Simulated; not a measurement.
An input:

```yaml
crystal:
  lattice:
    - [8.2199132229, 0.0, 0.0]
    - [-4.1099566115, 7.1186536679, 0.0]
    - [0.0, 0.0, 4.9393614309]
  atoms:
    - { symbol: Rb, position: [1.0, 0.0, 1.0] }
    - { symbol: Rb, position: [0.3333333333, 0.6666666667, 0.5] }
    - { symbol: Rb, position: [0.6666666667, 0.3333333333, 0.5] }
hamiltonian:
  xc: blyp
  pseudopotentials:
    kind: paw
    paw:
      Rb: "pseudopotentials/Rb.paw"
basis:
  ecutwfc: 420
  fft_grid_basis: typed
kpoints:
  mp_grid: { grid: [6, 6, 9], shift: [0, 0, 0] }
magnetization:
  spin_polarized: false
scf:
  occupations: { method: fermi_dirac, width: 0.1 }
output:
  write_density: true
  write_potential: true
  elf: true
  volumetric_format: npy
```

Output

```
Engine: dft, aarch64-unknown-linux-gnu
Pseudopotentials: kind: paw
Pseudopotential: Rb, paw, valence charge 9, recommended cutoff 420 eV (normal) 
Functional definition: BLYP
  parameter beta = 0.0042
  parameter a = 0.04918
  parameter b = 0.132
  parameter c = 0.2533
  parameter d = 0.349
  exchange = b88_x(beta = beta)
  correlation = lyp_c(a = a, b = b, c = c, d = d)
Crystal: 3 atoms, lattice volume = 289.025 Å³
Basis set: ecut = 420 eV, 5651 PW (Γ), exchange–correlation on 120×120×72 points (8 copies of the dense FFT grid, shifted against one another)
Bands: 18, of which v1, the nominal top of the filled ones, is band 14 counted from 1 (13 counted from 0)
Symmetry: 24 space group operations
Space group: P6/mmm (ITA 191), of the structure as read, at distance tolerance 6.6e-5 Å
k-points: 35 of 324
Non-local potential: Rb, projectors of the file, l = 0: 3, l = 1: 2, l = 2: 2
PAW form: soft (Blöchl's): semilocal exchange-correlation on the pseudo side does not see the compensation charge
PAW frozen core: Rb, regenerated for the run's functional, and the local potential with it (the file was generated under x = pbe(κ = 0.804, μ = 0.2195149727645171), c = pbe(β = 0.06672455060314922))
PAW one-centre angular grid: Rb, 110 points (default); XC on 64 Gauss nodes
Initial density: superposition of atomic densities (neutral atoms: chi_scale 0, normalization atom), corrected by the library's trained network
Initial wavefunctions: pseudopotential atomic-orbital guess
Functional: x = b88, c = lyp
SCF iter   1: F=—  HF=-9838.951822 eV  |F-HF|=—  |Δ(HF+E_count)|=         —  Δρ=2.04e-3  dr2=8.87e-3  ethr=1.77e-3  ⟨swp⟩=8.0  Hψ=3422  notcnv=0
SCF iter   2: F=—  HF=-9838.955450 eV  |F-HF|=—  |Δ(HF+E_count)|=   3.63e-3  Δρ=1.16e-3  dr2=4.64e-3  ethr=3.29e-5  ⟨swp⟩=2.0  Hψ=1064  notcnv=0
SCF iter   3: F=—  HF=-9838.959847 eV  |F-HF|=—  |Δ(HF+E_count)|=   4.40e-3  Δρ=2.60e-4  dr2=9.47e-4  ethr=1.72e-5  ⟨swp⟩=2.0  Hψ=741  notcnv=0
SCF iter   4: F=—  HF=-9838.960802 eV  |F-HF|=—  |Δ(HF+E_count)|=   9.55e-4  Δρ=1.14e-4  dr2=1.09e-4  ethr=3.51e-6  ⟨swp⟩=3.1  Hψ=1056  notcnv=0
SCF iter   5: F=—  HF=-9838.960888 eV  |F-HF|=—  |Δ(HF+E_count)|=   8.61e-5  Δρ=3.66e-5  dr2=1.50e-5  ethr=4.04e-7  ⟨swp⟩=2.8  Hψ=1067  notcnv=0
SCF iter   6: F=—  HF=-9838.961038 eV  |F-HF|=—  |Δ(HF+E_count)|=   1.51e-4  Δρ=1.83e-5  dr2=5.29e-6  ethr=5.56e-8  ⟨swp⟩=2.7  Hψ=1060  notcnv=0
SCF iter   7: F=—  HF=-9838.961041 eV  |F-HF|=—  |Δ(HF+E_count)|=   2.42e-6  Δρ=8.58e-6  dr2=3.78e-7  ethr=1.96e-8  ⟨swp⟩=2.7  Hψ=1090  notcnv=0
SCF iter   8: F=-9838.961042 eV  HF=-9838.961042 eV  |F-HF|=3.21e-7  |Δ(HF+E_count)|=   1.10e-6  Δρ=3.08e-6  dr2=8.51e-8  ethr=3.70e-10  ⟨swp⟩=5.4  Hψ=2145  notcnv=0
SCF 1 converged in 8 iterations: F = -9838.961042 eV  dr2 = 8.51e-8
SCF converged after 8 iterations
Free energy (F): -9838.961042 eV
Harris-Foulkes:  -9838.961042 eV  (|F-HF|=3.21e-7)
Internal energy: -9838.868216 eV  (E = F + TS)
E sigma→0 (E₀):  -9838.914629 eV
Entropy (-TS):   -0.092826 eV (-30.942 meV/atom)
Fermi energy:    2.132335 eV
--- Per-component energies (eV) ---
  E_band       = -356.692464
  E_kinetic    = 571.358462
  E_local      = -2167.856019  (includes V_loc(G=0)·N_el)
  E_nonlocal   = 524.226134
  E_hartree    = 612.664140
  E_xc         = -381.905129
  E_vxc        = -397.349214  (∫ρ·V_xc dr)
  E_paw        = -7897.006473  (= ΣΔE_a)
  E_vpaw       = -112.395687  (= ΣTr[D̂ρ^β])
  E_aug_tail   = -0.000003  (compensation charges beyond the density's cutoff)
  E_ewald      = -1100.581782
  E_core_change = 0.232454  (= ΣΔE_core)
  E_smearing   = -0.092826  (= −TS)
  E_closure    = 0.000000  (closes the sum)
  Σ components = -9838.961042   (vs F -9838.961042, Δ=0.00e0)
--- Band table (eV; the first three rows and the last of 35) ---
  k-point 0: bands = ["-27.0076", "-27.0030", "-26.9781", "-11.1006", "-11.1006", "-11.0589", "-11.0589", "-11.0480", "-11.0343", "-11.0207", "-11.0207", "-11.0044", "0.2294", "3.1442", "3.2504", "3.2504", "3.2608", "3.2731"]
  k-point 1: bands = ["-27.0074", "-27.0028", "-26.9779", "-11.0998", "-11.0998", "-11.0571", "-11.0571", "-11.0553", "-11.0413", "-11.0212", "-11.0212", "-11.0118", "0.3246", "3.2606", "3.2797", "3.2797", "3.2999", "3.2999"]
  k-point 2: bands = ["-27.0068", "-27.0023", "-26.9774", "-11.0978", "-11.0978", "-11.0735", "-11.0588", "-11.0521", "-11.0521", "-11.0305", "-11.0228", "-11.0228", "0.6029", "3.3654", "3.3654", "3.3749", "3.3749", "3.4882"]
  k-point 34: bands = ["-27.0036", "-27.0036", "-26.9765", "-11.1082", "-11.1017", "-11.1017", "-11.0644", "-11.0644", "-11.0579", "-11.0320", "-11.0320", "-11.0268", "2.5178", "2.5645", "2.5645", "3.2123", "3.2123", "3.2210"]
```

Cost: the run behind this (3 atoms in its input) took 5.7 s of wall time on 2 threads (processor not recorded). The program was a development build.
